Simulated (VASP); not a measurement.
Wanted: the native input for a VASP 6.6.1 run.

```yaml
Task: relaxation of cell and atoms
Functional: PBE
Potentials_or_basis: VASP PAW PBE potentials, release 64 (Ga_d, Sb)
Cutoff: 520 eV
k_mesh: 7 × 7 × 7
Occupations: gaussian, width 0.15 eV
Spin: no spin polarisation
Further_INCAR_settings: PREC = Normal; ALGO = Fast; EDIFF = 0.0001; IBRION = 2; EDIFFG = -0.08; NSW = 24; ISIF = 3
```

The structure of Ga3Sb lies in POSCAR:

```
Ga3Sb
1.0
   -2.1000000000      2.1000000000      4.6250000000
    2.1000000000     -2.1000000000      4.6250000000
    2.1000000000      2.1000000000     -4.6250000000
Ga Sb
3 1
Direct
    0.2500000000      0.7500000000      0.5000000000
    0.7500000000      0.2500000000      0.5000000000
    0.5000000000      0.5000000000      0.0000000000
    0.0000000000      0.0000000000      0.0000000000
```

The cell was built by a generator and needn't be a form met in nature.

These files were run (other wordings do the same):

INCAR

```
SYSTEM = Ga3Sb
  ALGO = Fast
  EDIFF = 1E-4
  EDIFFG = -0.08
  ENCUT = 520
  GGA = PE
  IBRION = 2
  ISIF = 3
  ISMEAR = 0
  LASPH = .TRUE.
  LCHARG = .FALSE.
  LREAL = .FALSE.
  LWAVE = .FALSE.
  NELM = 60
  NSW = 24
  PREC = Normal
  SIGMA = 0.15
```

KPOINTS

```
k-points
0
G
  7 7 7
  0 0 0
```

Potentials or basis: VASP PAW PBE potentials, release 64 (Ga_d, Sb).

Command:

```console
$ cat potpaw_PBE.64/Ga_d/POTCAR potpaw_PBE.64/Sb/POTCAR > POTCAR
$ mpirun -np 1 vasp_std > vasp.out
```

It gave:

The relaxed volume is 22.16 Å³/atom and the relaxed cell is a = 5.658 Å, b = 5.658 Å, c = 5.658 Å, α = 135.19°, β = 135.19°, γ = 65.23°. The space group after relaxing (to 0.05 Å) is I4/mmm (No. 139) and the energy gained by relaxing is 19.7 meV/atom. The ionic steps are 2, the pressure after relaxing is -0.1 GPa and the band gap on the k mesh is none (metal or under the smearing width).

Wall time 32 s on 1 thread of Intel(R) Xeon(R) 6975P-C (Granite Rapids), with other jobs on the host, peak memory 0.22 GiB.
